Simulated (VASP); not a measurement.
GaSb: band structure with LDA

The system is GaSb.

```
Ga Sb
1.0
     4.35657    0.00000    0.00000
     0.00000    6.16113    0.00000
     0.00000    0.00000    4.24384
Ga Sb
2 2
Direct
  0.00000 0.99810 0.00000
  0.50000 0.49810 0.50000
  0.00000 0.25190 0.50000
  0.50000 0.75190 0.00000
```

The cell was built by a generator and isn't the measured one.

```
Program                : VASP 6.6.1
Task                   : band structure
Functional             : LDA
Potentials or basis    : VASP PAW LDA potentials, release 64 (Ga_d, Sb)
Cutoff                 : 520 eV
k mesh                 : 7 × 5 × 7
Occupations            : gaussian, width 0.02 eV
Spin                   : no spin polarisation
Further INCAR settings : ALGO = Normal; EDIFF = 1e-07
```

The pressure is -1.3 GPa. The band gap along the path is none (metal or under the smearing width).

Stress tensor (GPa, compression positive):
```
-2.09  0.00  0.00
 0.00 -1.79  0.00
 0.00  0.00  0.02
```

Levels at the corners of the path, in eV from the Fermi level:
```tsv
point	band 16	band 17	band 18	band 19	band 20	band 21
Γ	-0.24	-0.17	-0.10	0.04	0.72	1.21
X	-3.35	-1.37	-1.37	1.73	1.73	4.41
X	-3.35	-1.37	-1.37	1.73	1.73	4.41
S	-2.71	-2.70	-2.70	0.70	0.70	1.04
S	-2.71	-2.70	-2.70	0.70	0.70	1.04
Y	-3.38	-1.17	-1.17	2.06	2.06	4.54
Y	-3.38	-1.17	-1.17	2.06	2.06	4.54
Γ	-0.24	-0.17	-0.10	0.04	0.72	1.21
Γ	-0.24	-0.17	-0.10	0.04	0.72	1.21
Z	-1.86	-1.59	-1.59	1.15	1.15	2.55
Z	-1.86	-1.59	-1.59	1.15	1.15	2.55
U	-1.32	-1.30	-1.30	0.10	0.10	3.56
U	-1.32	-1.30	-1.30	0.10	0.10	3.56
R	-3.48	-3.25	-3.25	3.44	3.44	4.07
R	-3.48	-3.25	-3.25	3.44	3.44	4.07
T	-1.28	-1.10	-1.10	0.33	0.33	3.62
T	-1.28	-1.10	-1.10	0.33	0.33	3.62
Z	-1.86	-1.59	-1.59	1.15	1.15	2.55
Y	-3.38	-1.17	-1.17	2.06	2.06	4.54
T	-1.28	-1.10	-1.10	0.33	0.33	3.62
U	-1.32	-1.30	-1.30	0.10	0.10	3.56
X	-3.35	-1.37	-1.37	1.73	1.73	4.41
S	-2.71	-2.70	-2.70	0.70	0.70	1.04
R	-3.48	-3.25	-3.25	3.44	3.44	4.07
```

It took 2.1 min on 1 thread of Intel(R) Xeon(R) 6975P-C (Granite Rapids) (shared host), peak memory 0.31 GiB.

Caveat: spin-orbit coupling is left out, which moves the levels of the heavy elements.
